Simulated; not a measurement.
**Structure optimisation: iridium, simple cubic**

The calculation used DFT, LDA (PW92), plane waves (420 eV) with PAW, scalar-relativistic. (PAW data from PBE, frozen cores regenerated.)

k-point mesh 13×13×13, Fermi-Dirac smearing 0.1 eV, no spin polarisation. Cell and atoms relax.

Starting structure:

```yaml
crystal:
  lattice:
    - [2.4815209647, 0.0, 0.0]
    - [0.0, 2.4815209647, 0.0]
    - [0.0, 0.0, 2.4815209647]
  atoms:
    - { symbol: Ir, position: [0.0, 0.0, 0.0] }
hamiltonian:
  xc: lda
  pseudopotentials:
    kind: paw
    paw:
      Ir: "pseudopotentials/Ir.paw"
basis:
  ecutwfc: 420
  fft_grid_basis: typed
kpoints:
  mp_grid: { grid: [13, 13, 13], shift: [0, 0, 0] }
magnetization:
  spin_polarized: false
scf:
  occupations: { method: fermi_dirac, width: 0.1 }
relax:
  max_steps: 60
  f_tol: 0.01
  cell: {}
```

Q: What cell does the relaxation end in?

A: Pm-3m with a = 2.528 Å; 16.16 Å³ per atom against 15.28 at the start (5.7 %).

Q: How much energy does the relaxation gain?

A: 47.7 meV per atom.

Path of the relaxation (the plane waves are chosen anew near the end, which can shift the energy a little):

| step | E − E(final) (meV/atom) | V (Å³/atom) | P (GPa) | max force (eV/Å) |
| --- | --- | --- | --- | --- |
| 0 | 47.75 | 15.281 | 18.48 | 0.000 |
| 1 | 46.66 | 17.119 | -14.55 | 0.000 |
| 2 | 0.75 | 16.258 | -1.78 | 0.000 |
| 3 | 0.17 | 16.145 | 0.22 | 0.000 |
| 4 | 0.16 | 16.157 | 0.00 | 0.000 |
| 5 | 0.00 | 16.157 | -0.02 | 0.000 |

Timing: the run behind this took 2.2 s of wall time on 2 threads of Arm Neoverse V2. The host was shared, so the time is rough. The program was a development build.
